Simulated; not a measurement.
The cell is a free-standing chair-type functionalised monolayer of CSnHCl; cell and atoms were relaxed with r2SCAN. In-plane lattice: a = 3.617 Å, b = 3.617 Å, γ = 120.0°; thickness between the outer nuclei 4.04 Å. C has 1 H at 1.10 Å and 3 Sn at 2.18 Å; Sn has 3 C at 2.18 Å and 1 Cl at 2.30 Å; H has 1 C at 1.10 Å; Cl has 1 Sn at 2.30 Å.

5 runs of a plane-wave code on this cell differ in the functional (and in the settings that go with it). Levels are in eV from each run's valence top; v1 is the last filled band, c1 the first empty one.

Run A, mean stress -1.7 N/m (compression positive):

| point | v4 | v3 | v2 | v1 | c1 | c2 |
| --- | --- | --- | --- | --- | --- | --- |
| Γ | -0.67 | -0.67 | 0.00 | 0.00 | 1.70 | 3.67 |
| M | -2.72 | -2.18 | -2.05 | -0.58 | 3.18 | 4.05 |
| K | -4.06 | -2.68 | -1.65 | -1.64 | 4.54 | 5.49 |

Run B, mean stress -0.4 N/m (compression positive):

| point | v4 | v3 | v2 | v1 | c1 | c2 |
| --- | --- | --- | --- | --- | --- | --- |
| Γ | -0.81 | -0.81 | 0.00 | 0.00 | 2.70 | 4.46 |
| M | -2.90 | -2.45 | -2.13 | -0.78 | 4.28 | 5.32 |
| K | -4.22 | -2.85 | -1.91 | -1.87 | 5.92 | 6.72 |

Run C, mean stress 0.0 N/m (compression positive):

| point | v4 | v3 | v2 | v1 | c1 | c2 |
| --- | --- | --- | --- | --- | --- | --- |
| Γ | -0.73 | -0.73 | 0.00 | 0.00 | 2.11 | 4.05 |
| M | -2.81 | -2.29 | -2.06 | -0.68 | 3.66 | 4.67 |
| K | -4.09 | -2.77 | -1.76 | -1.73 | 5.22 | 6.09 |

Run D, mean stress +1.1 N/m (compression positive):

| point | v4 | v3 | v2 | v1 | c1 | c2 |
| --- | --- | --- | --- | --- | --- | --- |
| Γ | -0.67 | -0.67 | 0.00 | 0.00 | 1.77 | 3.54 |
| M | -2.70 | -2.16 | -1.99 | -0.60 | 3.31 | 4.23 |
| K | -3.98 | -2.66 | -1.64 | -1.62 | 4.72 | 5.67 |

Run E, mean stress -0.4 N/m (compression positive):

| point | v4 | v3 | v2 | v1 | c1 | c2 |
| --- | --- | --- | --- | --- | --- | --- |
| Γ | -0.90 | -0.90 | 0.00 | 0.00 | 3.40 | 4.81 |
| M | -2.94 | -2.58 | -2.18 | -0.86 | 5.01 | 6.02 |
| K | -4.34 | -2.88 | -2.04 | -2.00 | 6.67 | 7.41 |

**Question.** Match the runs to LDA, PBE, r2SCAN, r2SCANh, PBE0.

**Answer.** A is LDA, B is r2SCANh, C is r2SCAN, D is PBE, E is PBE0. In order of the gap: LDA 1.70, PBE 1.77, r2SCAN 2.11, r2SCANh 2.70, PBE0 3.40 eV. The stress vanishes for r2SCAN, which relaxed the cell.

Spin-unpolarised throughout. Whether this structure exists isn't addressed.

Spin-orbit coupling is left out, which matters wherever the heavy atoms make up the band edges.

The stress of a hybrid is loosely converged in these runs.

The meshes of the hybrids are coarse, so their gaps aren't converged to the digits shown.

For some runs the program warns that the potential is rough where the density is thin, which bears on empty states near the vacuum.

Wall times with 4 atoms in the input: LDA single point, 6.1 s; PBE band structure, 8.2 s; r2SCAN single point, 13 s; PBE relaxation, 24 s; r2SCAN relaxation, 42 s; PBE0 single point, 2.4 min; r2SCANh single point, 2.4 min. They ran on 4 threads of Arm Neoverse V2. Launch command: `dft run input.yaml --threads 4 --pin off --max-ram 5529MiB --backend cpu --events-out ev --progress --plain --runs-dir out`. This isn't a like-for-like benchmark. The hosts were shared with other jobs. The program was a development build.
